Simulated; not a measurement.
# LuTe in the wurtzite structure

The computed numbers are results of PBE, scalar-relativistic (no spin polarisation) in a plane-wave PAW code at 420 eV, 8×8×6 k-mesh, Gaussian smearing of 0.05 eV; PAW files: the program's generated set soft_2.

```
Lu Te
1.0
     4.25118    0.00000    0.00000
    -2.12559    3.68163    0.00000
     0.00000    0.00000    9.15176
Lu Te
2 2
Direct
  0.66667 0.33333 0.97319
  0.33333 0.66667 0.47319
  0.66667 0.33333 0.65201
  0.33333 0.66667 0.15201
```

The start was a prototype's sites filled with these elements. The Crystallography Open Database lists the compound in space group Fm-3m (rock salt), so this is a trial structure.

Question: Which orbitals carry the states at the Fermi level, and how many states are there?

Answer: Within 0.1 eV of it: Lu 5d 81 %, Lu 6s 11 % (shares among the projected shells; no valence p shell of Lu is among them). Semilocal functionals place a filled 4f shell too near the Fermi level, by some eV. The density of states at the Fermi level is about 6.7 states/eV per cell, averaged over 0.3 eV.

Density of states (tetrahedra, averaged over 0.4 eV; states/eV per cell of 4 atoms; energy in eV from the Fermi level; projections on Löwdin-orthogonalised atomic orbitals, summed over sites):

```tsv
E	total	Lu 5d	Te 5p	Lu 6s	Te 5s	Lu 4f
-5.65	0.0	0.0	0.0	0.0	0.0	0.0
-5.25	0.4	0.0	0.2	0.1	0.0	0.0
-4.85	3.1	0.4	2.0	0.6	0.0	0.1
-4.45	5.5	0.9	3.6	0.9	0.1	0.1
-4.05	1.9	0.4	1.3	0.1	0.0	0.0
-3.65	6.7	1.2	5.1	0.1	0.0	0.0
-3.25	3.1	0.5	2.4	0.1	0.0	0.0
-2.85	4.4	0.9	3.3	0.0	0.0	0.0
-2.45	4.3	1.0	3.2	0.0	0.0	0.0
-2.05	0.6	0.2	0.5	0.0	0.0	0.0
-1.65	0.0	0.0	0.0	0.0	0.0	0.0
-1.25	0.0	0.0	0.0	0.0	0.0	0.0
-0.85	0.0	0.0	0.0	0.0	0.0	0.0
-0.45	0.5	0.3	0.0	0.1	0.0	0.0
-0.05	6.6	4.9	0.4	0.7	0.1	0.0
0.35	2.9	2.1	0.2	0.3	0.0	0.0
0.75	5.1	3.8	0.3	0.5	0.0	0.0
1.15	3.6	3.0	0.3	0.1	0.0	0.0
1.55	2.7	2.3	0.1	0.0	0.0	0.0
1.95	4.5	3.9	0.2	0.1	0.1	0.0
2.35	4.6	3.3	0.3	0.5	0.1	0.0
2.75	6.9	4.6	0.5	0.9	0.3	0.0
3.15	6.7	4.6	0.5	0.6	0.4	0.0
3.55	4.4	2.4	0.7	0.4	0.2	0.0
3.95	4.9	2.1	0.9	0.7	0.1	0.0
4.35	4.0	1.5	0.8	0.6	0.1	0.0
4.75	2.4	0.7	0.5	0.4	0.0	0.0
5.15	2.5	0.5	0.3	0.2	0.0	0.0
```

A formal count (Lu³⁺, Te²⁻) leaves 1 electron a formula unit beyond the anions' closed shells. It goes into the bands above the anion p states, which fits the metal found.

No spin–orbit coupling, a notable omission for heavy elements.

Run time: the PBE single point behind this (4 atoms in its input) took 1.8 min of wall time on 2 threads of Arm Neoverse V2, with a peak memory of 0.9 GiB. The command was `dft run input.yaml --threads 2 --pin off --max-ram 2662MiB --backend cpu --events-out ev --progress --plain --runs-dir out`. The host was shared, and the program was a development build.
